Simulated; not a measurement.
## Two states of SrCuO₂

```
Sr Cu O
1.0
     4.01543    0.00000    0.00000
     0.00000    8.03087    0.00000
     0.00000    0.00000    3.49602
Sr Cu O
2 2 4
Direct
  0.50000 0.25000 0.50000
  0.50000 0.75000 0.50000
  0.00000 0.00000 0.00000
  0.00000 0.50000 0.00000
  0.50000 0.00000 0.00000
  0.50000 0.50000 0.00000
  0.00000 0.25000 0.00000
  0.00000 0.75000 0.00000
```

Level: r2SCAN, with U_eff = 4.45 eV on Cu d (all-electron-ortho-atomic projectors); 500 eV; 5×3×5 Γ-centred mesh; fermi-dirac occupations (width 0.0123 eV); the program, fixed geometry.

State A: Cu3 up, Cu4 down (collinear spin). State B: Cu3 up, Cu4 up (collinear spin).

Problem. Which state is lower, and how do they differ?

Solution. State A is lower by 13.1 meV an atom at zero smearing.

| state | free energy (meV/atom) | largest moment in a small sphere (μB) | net moment (μB/cell) | gap on mesh (eV) | pressure (GPa) | largest force (eV/Å) |
| --- | --- | --- | --- | --- | --- | --- |
| A | 0.0 | 0.62 | 0.00 | 0.48 | -6.7 | 0.00 |
| B | 13.1 | 0.43 | 1.20 | metal | -6.8 | 0.00 |

Origin: a known structure type with other elements, at an estimated volume, so it need not be a known compound. Caveats: the k mesh is coarse if the cell is a metal.

Time and hardware: of two timed runs behind this (inputs of 8 atoms), the shorter needed 85 s of wall time and the longer 2.9 min, on one thread (processor not recorded). The program was a development build.
